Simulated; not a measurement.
**Electron scattering at the Σ9 (114) boundary in bcc Ta with Cu (substitutional)**

Wanted: what the Σ9 (114) boundary in bcc Ta with Cu (substitutional) costs an interconnect.

Program: an electronic-structure code. Level of theory: plane-wave DFT, PBE, PAW files; relaxation of a bicrystal slab with its lowest layers held; PAW set soft_1, in the first sound run; inputs show where later runs differ. Results are calculated unless marked as measured.

### 1. Starting point

The cell holds 24 atoms: 23 Ta and 1 Cu. Cell: a = 5.477 Å, b = 4.671 Å, c = 29.682 Å, α = 90.0°, β = 90.0°, γ = 64.8°. It derives from Ta. built on the (1 1 4) plane; 2 overlapping atoms removed and the grains opened by 0 Å. Vacuum lies along c.

### 2. Relaxing the bicrystal

The boundary is built by mirroring the lower grain in the boundary plane and removing any atoms that overlap; then the Cu is put in at the boundary. A thin bicrystal slab is relaxed first, with the lowest layers held and the upper grain free to shift and open.

input.yaml reads:

```yaml
crystal:
  lattice:
    - [5.4766761838, 0.0, 0.0]
    - [1.9915186123, 4.2246489468, 0.0]
    - [0.0, 0.0, 29.6821005704]
  atoms:
    - { symbol: Ta, position: [0.4444444444, 0.7777777777, 0.1684516899] }
    - { symbol: Ta, position: [1.0, 0.4999999999, 0.1946769516] }
    - { symbol: Ta, position: [0.5555555555, 0.2222222222, 0.2209022134] }
    - { symbol: Ta, position: [0.1111111111, 0.9444444444, 0.2471274752] }
    - { symbol: Ta, position: [0.6666666666, 0.6666666666, 0.2733527369] }
    - { symbol: Ta, position: [0.2222222222, 0.3888888888, 0.2995779987] }
    - { symbol: Ta, position: [0.7777777778, 0.1111111111, 0.3258032604] }
    - { symbol: Ta, position: [0.3333333333, 0.8333333333, 0.3520285222] }
    - { symbol: Ta, position: [0.8888888889, 0.5555555555, 0.378253784] }
    - { symbol: Ta, position: [0.4444444444, 0.2777777778, 0.4044790457] }
    - { symbol: Cu, position: [0.0, 0.0, 0.4307043075] }
    - { symbol: Ta, position: [0.8888888889, 0.5555555555, 0.483154831] }
    - { symbol: Ta, position: [0.3333333333, 0.8333333333, 0.5093800928] }
    - { symbol: Ta, position: [0.7777777778, 0.1111111111, 0.5356053545] }
    - { symbol: Ta, position: [0.2222222222, 0.3888888888, 0.5618306163] }
    - { symbol: Ta, position: [0.6666666666, 0.6666666666, 0.5880558781] }
    - { symbol: Ta, position: [0.1111111111, 0.9444444444, 0.6142811398] }
    - { symbol: Ta, position: [0.5555555555, 0.2222222222, 0.6405064016] }
    - { symbol: Ta, position: [1.0, 0.4999999999, 0.6667316633] }
    - { symbol: Ta, position: [0.4444444444, 0.7777777777, 0.6929569251] }
    - { symbol: Ta, position: [0.8888888888, 0.0555555555, 0.7191821869] }
    - { symbol: Ta, position: [0.3333333333, 0.3333333332, 0.7454074486] }
    - { symbol: Ta, position: [0.7777777777, 0.611111111, 0.7716327104] }
    - { symbol: Ta, position: [0.2222222222, 0.8888888888, 0.7978579722] }
kpoints:
  mp_grid: { grid: [6, 6, 1] }
hamiltonian:
  xc: pbe
  pseudopotentials: { kind: paw, paw: { folder: soft_1 } }
scf:
  occupations: { method: fermi_dirac, width: 0.1 }
relax:
  f_tol: 0.03
  max_steps: 80
  constraints: [{ sites: [0, 1, 2, 3] }]
```

Started as:

```sh
dft run input.yaml --threads 4 --pin off --max-ram 15360MiB --backend cpu --events-out ev --progress --plain --runs-dir out
```

Numbers of over 12 decimals in the logs are rounded to 6 here.

What it wrote:

```text
Engine: dft, aarch64-unknown-linux-gnu
Pseudopotentials: kind: paw
Pseudopotential: Ta, paw, valence charge 13, recommended cutoff 420 eV (normal), soft_1/Ta.paw
Pseudopotential: Cu, paw, valence charge 19, recommended cutoff 420 eV (normal), soft_1/Cu.paw
Functional definition: PBE
  parameter kappa = 0.804
  parameter beta = 0.066725
  exchange = pbe_x(kappa = kappa, mu = beta*pi^2/3)
  correlation = pbe_c(beta = beta)
Crystal: 24 atoms, lattice volume = 686.756 Å³
Basis set: ecut = 420 eV, 13437 PW (Γ), exchange–correlation on 80×64×400 points (8 copies of the dense FFT grid, shifted against one another)
Bands: 191, of which v1, the nominal top of the filled ones, is band 159 counted from 1 (158 counted from 0)
Symmetry: 2 space group operations
Space group: Cm (ITA 8), of the structure as read, at distance tolerance 8.8e-5 Å
k-points: 13 of 36 (time reversal used)
Non-local potential: Ta, projectors of the file, l = 0: 3, l = 1: 2, l = 2: 2, l = 3: 1
Non-local potential: Cu, projectors of the file, l = 0: 3, l = 1: 2, l = 2: 3, l = 3: 1
PAW form: soft (Blöchl's): semilocal exchange-correlation on the pseudo side does not see the compensation charge
PAW one-centre angular grid: Ta, 590 points (default); XC on 64 Gauss nodes
PAW one-centre angular grid: Cu, 590 points (default); XC on 64 Gauss nodes
Initial density: superposition of atomic densities (neutral atoms: chi_scale 0, normalization atom)
Initial wavefunctions: pseudopotential atomic-orbital guess
Functional: x = pbe(κ = 0.804, μ = 0.219515), c = pbe(β = 0.066725)
SCF iter   1: F=—  HF=-235104.077118 eV  |F-HF|=—  |Δ(HF+E_count)|=         —  Δρ=2.98e-1  dr2=9.98e2  ethr=3.10e-3  ⟨swp⟩=9.7  Hψ=11756  notcnv=0
preconditioner: auto → LDOS  [metal: Δε(μ)=0.017 eV  Ē_g=4.211 eV  σ=0.100 eV  W_gap=0.04  n_scr=148 (ndim 8)  ℏωp=15.9 eV  f_vac=0.277  D(μ)=22.25/eV (n_scr^D=164)  β→1.0]
SCF iter   2: F=—  HF=-235099.005433 eV  |F-HF|=—  |Δ(HF+E_count)|=    5.07e0  Δρ=1.02e-1  dr2=1.30e3  ethr=3.10e-3  ⟨swp⟩=16.9  Hψ=21199  notcnv=0  defer=16
SCF iter   3: F=—  HF=-235093.333711 eV  |F-HF|=—  |Δ(HF+E_count)|=    5.67e0  Δρ=1.17e-1  dr2=1.60e2  ethr=3.10e-3  ⟨swp⟩=15.3  Hψ=12092  notcnv=0  defer=17
SCF iter   4: F=—  HF=-235079.383517 eV  |F-HF|=—  |Δ(HF+E_count)|=    1.40e1  Δρ=4.28e-2  dr2=1.84e1  ethr=3.10e-3  ⟨swp⟩=9.5  Hψ=10567  notcnv=0  defer=18
SCF iter   5: F=—  HF=-235078.669819 eV  |F-HF|=—  |Δ(HF+E_count)|=   7.14e-1  Δρ=2.15e-2  dr2=9.21e0  ethr=3.10e-3  ⟨swp⟩=3.4  Hψ=4031  notcnv=0  defer=11
SCF iter   6: F=—  HF=-235078.541581 eV  |F-HF|=—  |Δ(HF+E_count)|=   1.28e-1  Δρ=1.62e-2  dr2=2.68e0  ethr=2.90e-3  ⟨swp⟩=2.5  Hψ=3839  notcnv=0  defer=9
SCF iter   7: F=—  HF=-235078.332393 eV  |F-HF|=—  |Δ(HF+E_count)|=   2.09e-1  Δρ=2.59e-3  dr2=3.62e-1  ethr=8.44e-4  ⟨swp⟩=4.0  Hψ=3717  notcnv=0  defer=14
SCF iter   8: F=—  HF=-235078.319453 eV  |F-HF|=—  |Δ(HF+E_count)|=   1.29e-2  Δρ=1.90e-3  dr2=7.94e-2  ethr=1.14e-4  ⟨swp⟩=2.7  Hψ=3379  notcnv=0  defer=9
SCF iter   9: F=—  HF=-235078.316524 eV  |F-HF|=—  |Δ(HF+E_count)|=   2.93e-3  Δρ=5.34e-4  dr2=2.71e-3  ethr=2.50e-5  ⟨swp⟩=3.0  Hψ=2975  notcnv=0  defer=8
SCF iter  10: F=—  HF=-235078.316425 eV  |F-HF|=—  |Δ(HF+E_count)|=   9.85e-5  Δρ=1.07e-4  dr2=1.71e-4  ethr=8.53e-7  ⟨swp⟩=2.5  Hψ=3510  notcnv=0  defer=5
SCF iter  11: F=—  HF=-235078.316538 eV  |F-HF|=—  |Δ(HF+E_count)|=   1.13e-4  Δρ=6.58e-5  dr2=4.89e-5  ethr=5.38e-8  ⟨swp⟩=2.8  Hψ=3637  notcnv=0  defer=5
SCF iter  12: F=-235078.316532 eV  HF=-235078.316533 eV  |F-HF|=1.80e-6  |Δ(HF+E_count)|=   4.37e-6  Δρ=1.92e-5  dr2=2.39e-6  ethr=7.08e-9  ⟨swp⟩=4.9  Hψ=7950  notcnv=0
SCF 1 converged in 12 iterations: F = -235078.316532 eV  dr2 = 2.39e-6
  greatest PAW one-centre occupation: 0.999 electrons in one spin orbital (limit 2), on the Cu atom at site 10 (counted from 0), in its partial waves of l = 0
relax step   1: F+E_penalty+E_count = -235078.31653170 eV  Δ(F+E_penalty+E_count) = +0.000e0 eV  max|allowed force component| = 1.768e0 eV/Å  Δτ_max = 0.0000 Å  (12 SCF iters, dr2 threshold 2.25e-5 eV, accepted)
Initial density: handed on by an earlier stage of this run
Initial wavefunctions: those handed on with the density
SCF iter   1: F=—  HF=-235079.707243 eV  |F-HF|=—  |Δ(HF+E_count)|=         —  Δρ=1.44e-2  dr2=1.40e1  ethr=3.10e-3  ⟨swp⟩=8.3  Hψ=5753  notcnv=0  defer=18
preconditioner: auto → LDOS  [metal: Δε(μ)=0.011 eV  Ē_g=3.705 eV  σ=0.100 eV  W_gap=0.03  n_scr=148 (ndim 8)  ℏωp=15.9 eV  f_vac=0.287  D(μ)=32.13/eV (n_scr^D=284)  β→1.0]
SCF iter   2: F=—  HF=-235079.177087 eV  |F-HF|=—  |Δ(HF+E_count)|=   5.30e-1  Δρ=6.96e-3  dr2=7.60e-1  ethr=3.10e-3  ⟨swp⟩=3.4  Hψ=3178  notcnv=0  defer=9
SCF iter   3: F=—  HF=-235079.222763 eV  |F-HF|=—  |Δ(HF+E_count)|=   4.57e-2  Δρ=1.23e-2  dr2=7.69e-1  ethr=2.39e-4  ⟨swp⟩=3.2  Hψ=5058  notcnv=0  defer=10
SCF iter   4: F=—  HF=-235079.124918 eV  |F-HF|=—  |Δ(HF+E_count)|=   9.78e-2  Δρ=4.94e-3  dr2=1.02e-1  ethr=2.39e-4  ⟨swp⟩=2.2  Hψ=5309  notcnv=0  defer=8
SCF iter   5: F=—  HF=-235079.109255 eV  |F-HF|=—  |Δ(HF+E_count)|=   1.57e-2  Δρ=2.92e-4  dr2=1.16e-3  ethr=3.22e-5  ⟨swp⟩=2.2  Hψ=4502  notcnv=0  defer=7
SCF iter   6: F=—  HF=-235079.108509 eV  |F-HF|=—  |Δ(HF+E_count)|=   7.46e-4  Δρ=1.70e-4  dr2=2.43e-4  ethr=3.65e-7  ⟨swp⟩=2.8  Hψ=4471  notcnv=0  defer=7
SCF iter   7: F=-235079.108519 eV  HF=-235079.108539 eV  |F-HF|=1.93e-5  |Δ(HF+E_count)|=   2.92e-5  Δρ=4.38e-5  dr2=2.48e-5  ethr=3.14e-8  ⟨swp⟩=3.0  Hψ=8772  notcnv=0
SCF 2 converged in 7 iterations: F = -235079.108519 eV  dr2 = 2.48e-5
relax step   2: F+E_penalty+E_count = -235079.10851926 eV  Δ(F+E_penalty+E_count) = -7.920e-1 eV  max|allowed force component| = 8.020e-1 eV/Å  Δτ_max = 0.1949 Å  (7 SCF iters, dr2 threshold 1.00e-4 eV, accepted)
SCF iter   1: F=—  HF=-235080.157075 eV  |F-HF|=—  |Δ(HF+E_count)|=         —  Δρ=1.53e-2  dr2=3.21e1  ethr=3.10e-3  ⟨swp⟩=7.8  Hψ=6794  notcnv=0  defer=4
preconditioner: auto → LDOS  [metal: Δε(μ)=0.002 eV  Ē_g=3.748 eV  σ=0.100 eV  W_gap=0.01  n_scr=148 (ndim 8)  ℏωp=15.9 eV  f_vac=0.291  D(μ)=29.77/eV (n_scr^D=260)  β→1.0]
SCF iter   2: F=—  HF=-235079.692755 eV  |F-HF|=—  |Δ(HF+E_count)|=   4.64e-1  Δρ=6.41e-3  dr2=5.73e-1  ethr=3.10e-3  ⟨swp⟩=1.7  Hψ=2900  notcnv=0  defer=5
SCF iter   3: F=—  HF=-235079.762319 eV  |F-HF|=—  |Δ(HF+E_count)|=   6.96e-2  Δρ=1.33e-2  dr2=8.44e-1  ethr=1.80e-4  ⟨swp⟩=2.0  Hψ=4956  notcnv=0  defer=5
SCF iter   4: F=—  HF=-235079.658109 eV  |F-HF|=—  |Δ(HF+E_count)|=   1.04e-1  Δρ=4.06e-3  dr2=7.17e-2  ethr=1.80e-4  ⟨swp⟩=2.0  Hψ=5303  notcnv=0  defer=5
SCF iter   5: F=—  HF=-235079.647498 eV  |F-HF|=—  |Δ(HF+E_count)|=   1.06e-2  Δρ=2.40e-4  dr2=1.48e-3  ethr=2.25e-5  ⟨swp⟩=2.0  Hψ=4453  notcnv=0  defer=5
SCF iter   6: F=—  HF=-235079.646834 eV  |F-HF|=—  |Δ(HF+E_count)|=   6.63e-4  Δρ=2.30e-4  dr2=4.09e-4  ethr=4.66e-7  ⟨swp⟩=2.3  Hψ=3363  notcnv=0  defer=5
SCF iter   7: F=-235079.646777 eV  HF=-235079.646805 eV  |F-HF|=2.83e-5  |Δ(HF+E_count)|=   2.96e-5  Δρ=4.76e-5  dr2=3.98e-5  ethr=1.26e-8  ⟨swp⟩=3.2  Hψ=8954  notcnv=0
SCF 3 converged in 7 iterations: F = -235079.646777 eV  dr2 = 3.98e-5
relax step   3: F+E_penalty+E_count = -235079.64677651 eV  Δ(F+E_penalty+E_count) = -5.383e-1 eV  max|allowed force component| = 8.133e-1 eV/Å  Δτ_max = 0.1947 Å  (7 SCF iters, dr2 threshold 4.02e-5 eV, accepted)
[...]
relax step   4: F+E_penalty+E_count = -235080.05308706 eV  Δ(F+E_penalty+E_count) = -4.063e-1 eV  max|allowed force component| = 3.956e-1 eV/Å  Δτ_max = 0.1959 Å  (7 SCF iters, dr2 threshold 1.00e-4 eV, accepted)
[...]
relax step   5: F+E_penalty+E_count = -235080.29473963 eV  Δ(F+E_penalty+E_count) = -2.417e-1 eV  max|allowed force component| = 1.681e-1 eV/Å  Δτ_max = 0.1948 Å  (8 SCF iters, dr2 threshold 3.70e-5 eV, accepted)
[...]
relax step   6: F+E_penalty+E_count = -235080.40523020 eV  Δ(F+E_penalty+E_count) = -1.105e-1 eV  max|allowed force component| = 8.434e-2 eV/Å  Δτ_max = 0.2000 Å  (10 SCF iters, dr2 threshold 5.11e-6 eV, accepted)
[...]
relax step   7: F+E_penalty+E_count = -235080.42357198 eV  Δ(F+E_penalty+E_count) = -1.834e-2 eV  max|allowed force component| = 9.845e-2 eV/Å  Δτ_max = 0.1276 Å  (9 SCF iters, dr2 threshold 1.28e-6 eV, accepted)
[...]
relax step   8: F+E_penalty+E_count = -235080.42593648 eV  Δ(F+E_penalty+E_count) = -2.364e-3 eV  max|allowed force component| = 5.248e-2 eV/Å  Δτ_max = 0.0217 Å  (6 SCF iters, dr2 threshold 2.44e-6 eV, accepted)
[...]
relax step   9: F+E_penalty+E_count = -235080.42700224 eV  Δ(F+E_penalty+E_count) = -1.066e-3 eV  max|allowed force component| = 4.054e-2 eV/Å  Δτ_max = 0.0285 Å  (8 SCF iters, accepted)
SCF iter   1: F=—  HF=-235080.429084 eV  |F-HF|=—  |Δ(HF+E_count)|=         —  Δρ=8.26e-4  dr2=2.40e-2  ethr=1.09e-4  ⟨swp⟩=2.9  Hψ=4463  notcnv=0  defer=8
preconditioner: auto → LDOS  [metal: Δε(μ)=0.009 eV  Ē_g=3.858 eV  σ=0.100 eV  W_gap=0.02  n_scr=148 (ndim 8)  ℏωp=15.9 eV  f_vac=0.312  D(μ)=28.37/eV (n_scr^D=234)  β→1.0]
SCF iter   2: F=—  HF=-235080.428508 eV  |F-HF|=—  |Δ(HF+E_count)|=   5.77e-4  Δρ=2.53e-4  dr2=1.24e-3  ethr=7.53e-6  ⟨swp⟩=1.0  Hψ=2860  notcnv=0  defer=8
SCF iter   3: F=—  HF=-235080.428412 eV  |F-HF|=—  |Δ(HF+E_count)|=   9.51e-5  Δρ=1.43e-4  dr2=2.52e-4  ethr=3.89e-7  ⟨swp⟩=2.0  Hψ=4191  notcnv=0  defer=8
SCF iter   4: F=—  HF=-235080.428380 eV  |F-HF|=—  |Δ(HF+E_count)|=   3.26e-5  Δρ=8.57e-5  dr2=3.40e-5  ethr=7.92e-8  ⟨swp⟩=2.0  Hψ=4558  notcnv=0  defer=8
SCF iter   5: F=—  HF=-235080.427708 eV  |F-HF|=—  |Δ(HF+E_count)|=   6.72e-4  Δρ=2.49e-5  dr2=3.08e-6  ethr=1.07e-8  ⟨swp⟩=2.1  Hψ=4635  notcnv=0  defer=8
SCF iter   6: F=—  HF=-235080.427707 eV  |F-HF|=—  |Δ(HF+E_count)|=   3.33e-7  Δρ=5.75e-6  dr2=4.04e-7  ethr=9.69e-10  ⟨swp⟩=3.0  Hψ=4695  notcnv=0  defer=8
SCF iter   7: F=-235080.427707 eV  HF=-235080.427707 eV  |F-HF|=5.71e-8  |Δ(HF+E_count)|=   2.84e-8  Δρ=3.17e-6  dr2=9.88e-8  ethr=3.14e-11  ⟨swp⟩=5.0  Hψ=8433  notcnv=0
SCF 10 converged in 7 iterations: F = -235080.427707 eV  dr2 = 9.88e-8
relax step  10: F+E_penalty+E_count = -235080.42770727 eV  Δ(F+E_penalty+E_count) = -7.050e-4 eV  max|allowed force component| = 1.225e-2 eV/Å  Δτ_max = 0.0139 Å  (7 SCF iters, accepted)
SCF converged after 7 iterations
Free energy (F): -235080.427707 eV
Harris-Foulkes:  -235080.427707 eV  (|F-HF|=5.71e-8)
Internal energy: -235079.494246 eV  (E = F + TS)
E sigma→0 (E₀):  -235079.960977 eV
Entropy (-TS):   -0.933461 eV (-38.894 meV/atom)
Fermi energy:    10.281254 eV
--- Per-component energies (eV) ---
  E_band       = -5433.803861
  E_kinetic    = 9287.494751
  E_local      = -295547.046740  (includes V_loc(G=0)·N_el)
  E_nonlocal   = 626.179758
  E_hartree    = 144369.943816
  E_xc         = -7443.287577
  E_vxc        = -5443.371306  (∫ρ·V_xc dr)
  E_paw        = -192812.813069  (= ΣΔE_a)
  E_vpaw       = -3096.911104  (= ΣTr[D̂ρ^β])
  E_aug_tail   = 0.003113  (compensation charges beyond the density's cutoff)
  E_ewald      = 106440.031703
  E_smearing   = -0.933461  (= −TS)
  E_closure    = 0.000000  (closes the sum)
  Σ components = -235080.427707   (vs F -235080.427707, Δ=0.00e0)
--- Forces (eV/Å), atoms counted from 1 ---
  atom   1  Ta    -0.27639747     0.13029502     1.80111249
  atom   2  Ta    -0.11501624     0.05421917     0.12043275
  atom   3  Ta    -0.05148476     0.02427015    -1.12320899
  atom   4  Ta     0.46258100    -0.21806277    -0.80360484
  atom   5  Ta    -0.00475792     0.00224290     0.00115813
  atom   6  Ta     0.00098602    -0.00046482    -0.00060539
  atom   7  Ta     0.00681638    -0.00321327     0.00237846
  atom   8  Ta     0.00569388    -0.00268412     0.00246961
  atom   9  Ta    -0.00585898     0.00276195    -0.00329333
  atom  10  Ta     0.00087940    -0.00041455     0.00307664
  atom  11  Cu    -0.00153546     0.00072382     0.00574840
  atom  12  Ta    -0.00600556     0.00283105     0.01224554
  atom  13  Ta     0.00002182    -0.00001028    -0.00352589
  atom  14  Ta    -0.00159078     0.00074990    -0.00151401
  atom  15  Ta    -0.00015938     0.00007513    -0.00935996
  atom  16  Ta     0.00100637    -0.00047441     0.00242924
  atom  17  Ta    -0.00010009     0.00004718    -0.00697454
  atom  18  Ta    -0.00594918     0.00280447    -0.00172957
  atom  19  Ta    -0.00169497     0.00079902     0.00529290
  atom  20  Ta    -0.00404274     0.00190577     0.00469997
  atom  21  Ta     0.00149722    -0.00070580     0.00584792
  atom  22  Ta     0.00134874    -0.00063580     0.00212829
  atom  23  Ta     0.00048376    -0.00022804    -0.00418920
  atom  24  Ta    -0.00676011     0.00318675    -0.01087767
  max |Σ_I F_I| component: 1.37e-4 eV/Å
--- Relaxed structure (10 steps of the walk, 10 accepted, 0 SCFs on fresh bases) ---
  F+E_penalty+E_count = -235080.42770727 eV   max|allowed force component| = 1.225e-2 eV/Å
  atoms:
    - { symbol: Ta, position: [0.4444444444, 0.7777777778, 0.1684516899] }
    - { symbol: Ta, position: [1.0, 0.500000, 0.194677] }
    - { symbol: Ta, position: [0.555556, 0.222222, 0.220902] }
    - { symbol: Ta, position: [0.111111, 0.944444, 0.247127] }
    - { symbol: Ta, position: [0.667305, 0.666348, 0.272188] }
    - { symbol: Ta, position: [0.224612, 0.387694, 0.299185] }
    - { symbol: Ta, position: [0.770833, 0.114584, 0.326066] }
    - { symbol: Ta, position: [0.348231, 0.825885, 0.353636] }
    - { symbol: Ta, position: [0.900267, 0.549867, 0.372545] }
    - { symbol: Ta, position: [0.441380, 0.279310, 0.417245] }
    - { symbol: Cu, position: [-0.00932537, 0.00466268, 0.416805] }
    - { symbol: Ta, position: [0.884236, 0.557882, 0.460469] }
    - { symbol: Ta, position: [0.336046, 0.831977, 0.481597] }
    - { symbol: Ta, position: [0.768601, 0.115700, 0.508700] }
    - { symbol: Ta, position: [0.221260, 0.389370, 0.534588] }
    - { symbol: Ta, position: [0.665436, 0.667282, 0.560347] }
    - { symbol: Ta, position: [0.108833, 0.945583, 0.587129] }
    - { symbol: Ta, position: [0.545780, 0.227110, 0.613821] }
    - { symbol: Ta, position: [0.986786, 0.506607, 0.641105] }
    - { symbol: Ta, position: [0.426961, 0.786520, 0.669037] }
    - { symbol: Ta, position: [0.874080, 0.062960, 0.693139] }
    - { symbol: Ta, position: [0.317448, 0.341276, 0.721189] }
    - { symbol: Ta, position: [0.753713, 0.623143, 0.743712] }
    - { symbol: Ta, position: [0.179415, 0.910292, 0.765534] }
```

Run time: 10 min. Hardware: 4 threads of Arm Neoverse V1, shared host; peak memory 3.1 GiB; 39 min of CPU time.

Step by step:

```csv
step,energy less that of the first step (eV),largest force component (eV/Å)
1,0.0000,1.7683
2,-0.7920,0.8020
3,-1.3302,0.8133
4,-1.7366,0.3956
5,-1.9782,0.1681
6,-2.0887,0.0843
7,-2.1070,0.0984
8,-2.1094,0.0525
9,-2.1105,0.0405
10,-2.1112,0.0122
```

Forces are held to the 2 operations that the run works with; a distortion that breaks them can't arise in this run.

The atoms that moved most (Å):

```csv
atom,dx,dy,dz,length
Ta24,-0.192,0.090,-0.959,0.983
Ta23,-0.108,0.051,-0.829,0.837
Ta13,0.012,-0.006,-0.825,0.825
Ta16,-0.006,0.003,-0.822,0.822
Ta15,-0.004,0.002,-0.809,0.809
Ta17,-0.010,0.005,-0.806,0.806
Ta14,-0.041,0.019,-0.799,0.800
Ta18,-0.044,0.021,-0.792,0.794
```

Numbers from this step:

| Property | Result |
| --- | --- |
| free energy | -235080.4277 eV |
| energy at zero smearing | -235079.9610 eV |
| Fermi energy | 10.28 eV |

The largest force component on a free atom ends at 0.012 eV/Å, under the tolerance of 0.03, after 10 steps.

(Continued in part 2 of 2.)

[Logs are printed without paths, hosts, clocks, repeated set-up lines and the standing remarks that a program may print on its own settings, such as how far it seeks lower states.]

[Hosts, paths, dates, database ids (printed as entryN), source tags and the programs' standing remarks are cut or masked in the printed files.]
